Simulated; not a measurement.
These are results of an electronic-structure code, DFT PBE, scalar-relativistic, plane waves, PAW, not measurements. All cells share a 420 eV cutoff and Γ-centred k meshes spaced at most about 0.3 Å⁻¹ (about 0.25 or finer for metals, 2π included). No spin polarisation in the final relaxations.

Temperature and zero-point effects are left out.

Compare these two cells of SbSe3N, each relaxed at this level.

A.

```yaml
crystal:
  lattice:
    - [4.45352, 0.00000, 0.00000]
    - [0.00000, 4.45352, 0.00000]
    - [0.00000, 0.00000, 5.86717]
  atoms:
    - { symbol: Sb, position: [0.00000, 0.00000, 0.89272] }
    - { symbol: Se, position: [0.50000, 0.50000, 0.01152] }
    - { symbol: Se, position: [0.00000, 0.50000, 0.59090] }
    - { symbol: Se, position: [0.50000, 0.00000, 0.59090] }
    - { symbol: N, position: [0.50000, 0.50000, 0.68185] }
```

B.

```yaml
crystal:
  lattice:
    - [6.38554, 0.00000, 0.00000]
    - [0.00000, 4.47721, 2.78833]
    - [0.00000, -4.47721, 2.78833]
  atoms:
    - { symbol: Sb, position: [0.50000, 0.46856, 0.46856] }
    - { symbol: Se, position: [0.50000, 0.02228, 0.74674] }
    - { symbol: Se, position: [0.50000, 0.74674, 0.02228] }
    - { symbol: Se, position: [0.00000, 0.53687, 0.53687] }
    - { symbol: N, position: [0.00000, 0.83255, 0.83255] }
```

Question: Which is lower in energy, and by how much?

Answer: A is lower, by 181 meV/atom. A has space group P4mm (No. 99), 23.3 Å³/atom and no gap on its mesh; B has space group Amm2 (No. 38), 31.9 Å³/atom and no gap. Counting Sb or Se atoms around N (for each partner element, those within 1.25 times its shortest distance or 1.15 times the sum of covalent radii, where it is the nearest in units of that sum or under 1.3; a plus sign parts groups by distance over the sum of covalent radii), A has N 1+4 and B has N 1. B holds Se–Se pairs (shortest 2.47 Å); in A the shortest Se–Se distance is 3.15 Å. Even the lower one lies +0.56 eV/atom against the reference forms of the elements (uncorrected), so neither is stable at this level. Both come from invented guesses.

No dispersion correction is applied, so the spacing and binding between layers, chains or molecules are poorly described (P4mm), and this can change margins and order among such cells. Spin–orbit coupling, which can matter for Sb, is left out. Cells relaxed within their symmetry can be saddle points.

Run times: of two of the runs behind this (PBE cell relaxation; inputs of 5 atoms), the shorter took 7.8 min of wall time and the longer 17 min, on one thread of Arm Neoverse N1. Launch command: `dft run input.yaml --threads 1 --pin off --max-ram 2560MiB --backend cpu --events-out ev --progress --plain --runs-dir out`. The hosts were shared with other jobs. The program was a development build.
